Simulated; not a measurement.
Theory: DFT PBE, scalar-relativistic, plane waves, PAW, and for the lanthanide a 4f-in-core norm-conserving potential. All cells share a 690 eV cutoff and Γ-centred k meshes spaced at most about 0.3 Å⁻¹ (about 0.25 or finer for metals, 2π included). No spin polarisation.

These are static total energies at zero pressure.

Two relaxed structures of HoSb:

A. Space group P6_3/mmc (No. 194), hexagonal, a = 4.337 Å, c = 7.407 Å. Ho is surrounded by 6 Sb at 3.11 Å; Sb is surrounded by 6 Ho at 3.11 Å.

B. Space group Fm-3m (No. 225), cubic, a = 6.164 Å. Around Ho lie 6 Sb at 3.08 Å; around Sb lie 6 Ho at 3.08 Å.

**Question.** Which would you expect to be lower, and how large is the difference?

**Answer.** B is lower, by 62 meV/atom. A has the nickel arsenide type, space group P6_3/mmc (No. 194), 30.2 Å³/atom and no gap on its mesh; B has the rock salt type, space group Fm-3m (No. 225), 29.3 Å³/atom and no gap. The denser one is the lower, and pressure would at first widen the difference. Origin: A, invented; B, reached from a cell as deposited in COD, among other starts.

These runs have no spin–orbit coupling, which can matter for Sb. Cells relaxed within their symmetry can be saddle points.

The lanthanide is trivalent by construction, without f bands, f moments or other valences.
